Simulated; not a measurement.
Theory: DFT PBE, scalar-relativistic, plane waves, PAW. All cells share a 420 eV cutoff and Γ-centred k meshes spaced at most about 0.3 Å⁻¹ (about 0.25 or finer for metals, 2π included). No spin polarisation.

All energies are static (0 K, no zero-point motion).

Task: Order these relaxed structures of GeAs4 by energy, lowest first, with the energy over the lowest of them.
A. Space group C2 (No. 5), monoclinic, a = 10.606 Å, b = 4.651 Å, c = 6.314 Å, β = 122.2°. Around Ge lie 4 As at 2.50–2.51 Å; As on its first site has 1 Ge at 2.51 Å and 2 As at 2.57 Å; As on its second site is surrounded by 1 Ge at 2.50 Å and 2 As at 2.57 Å.
B. Space group P3m1 (No. 156), trigonal, a = 4.126 Å, c = 8.547 Å. Around Ge lie 4 As at 2.46–2.59 Å; As on its first site is surrounded by 1 As at 2.46 Å and 3 Ge at 2.59 Å; As on its second site is surrounded by 1 Ge at 2.46 Å and 3 As at 2.72 Å; around As on its third site lie 1 As at 2.46 Å and 3 As at 2.72 Å; 1 more site not described.
C. Space group I4/mmm (No. 139), tetragonal, a = 3.899 Å, c = 14.202 Å. Around Ge lie 8 As at 2.92 Å; As has 5 As at 2.76 Å and 2 Ge at 2.92 Å.

Result: A (0 meV/atom), B (91 meV/atom), C (101 meV/atom). Counting As atoms around Ge (those within 1.25 times the shortest such distance or 1.15 times the sum of covalent radii, 1.27 where that leaves under three; the shortest distance is added where it exceeds 1.18 times the sum of covalent radii): A has Ge 4; B has Ge 4; C has Ge 8 from 2.9 Å. A holds As–As units of three or more atoms (shortest 2.57 Å); B holds As–As pairs (shortest 2.46 Å) (bonds between like non-metal atoms; other contacts aren't counted). Origin: A, invented, then shaken at random and relaxed again; B and C, invented. Even the lowest of the cells shown lies +0.16 eV/atom against the elements.

For metals, differences of a few meV/atom aren't resolved. Weakly bound directions are ill-defined at this level, which has no dispersion term (C2), and this can change margins and order among such cells. Cells relaxed within their symmetry can be saddle points. Some structure types and database cells were kept out of the candidates from the start, so a known form may be missing.
